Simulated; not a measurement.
# Energy, volume and coordination in LiAg

Theory: DFT PBE, scalar-relativistic, plane waves, PAW. All cells share a 420 eV cutoff and Γ-centred k meshes spaced at most about 0.3 Å⁻¹ (about 0.25 or finer for metals, 2π included). No spin polarisation.

Temperature and zero-point effects are left out. Rows are sorted by volume; energies count from the lowest form computed. Coordination counts all near atoms (those within 1.25 times the shortest distance at each site; a plus sign parts nearer from farther groups). The table shows 5 of 7 forms computed.

```csv
row,form,source,atoms,coordination,V (Å³/atom),gap on mesh (eV),ΔE (meV/atom)
1,"caesium chloride type, Pm-3m",COD,2,"Li 8+6, Ag 8+6",16.0,0,0
2,"tetragonally distorted caesium chloride type, P4/mmm",invented,2,"Li 8+6, Ag 8+6",16.1,0,6
3,"FeSi (B20) type, P2_13",invented,8,"Li 7+6, Ag 7+6",16.5,0,?
4,I4_1/amd,Materials Project,4,"Li 14, Ag 14",16.9,0,28
5,P6/mmm,invented,2,"Li 2+6, Ag 2+6",18.1,0,236
```

The cell of row 3:

```yaml
crystal:
  lattice:
    - [5.08844, 0.00000, 0.00000]
    - [0.00000, 5.08844, 0.00000]
    - [0.00000, 0.00000, 5.08844]
  atoms:
    - { symbol: Li, position: [0.34304, 0.84304, 0.65696] }
    - { symbol: Li, position: [0.65696, 0.34304, 0.84304] }
    - { symbol: Li, position: [0.84304, 0.65696, 0.34304] }
    - { symbol: Li, position: [0.15696, 0.15696, 0.15696] }
    - { symbol: Ag, position: [0.35249, 0.64751, 0.14751] }
    - { symbol: Ag, position: [0.85249, 0.85249, 0.85249] }
    - { symbol: Ag, position: [0.64751, 0.14751, 0.35249] }
    - { symbol: Ag, position: [0.14751, 0.35249, 0.64751] }
```

Problem. Estimate the missing energy, and say where the row ranks.

Solution. 37 meV/atom, which puts it above row 4 and below row 5. Counting all near atoms, row 3 has Li 7+6, Ag 7+6 and the lowest form (row 1) has Li 8+6, Ag 8+6.

The lowest form is a structure that the Crystallography Open Database (COD) lists.

The k mesh leaves some 4 meV/atom of noise in the energy of each metallic cell. Cells relaxed within their symmetry can be saddle points. Some types were kept out of the candidates beforehand, so the set may lack a known form.
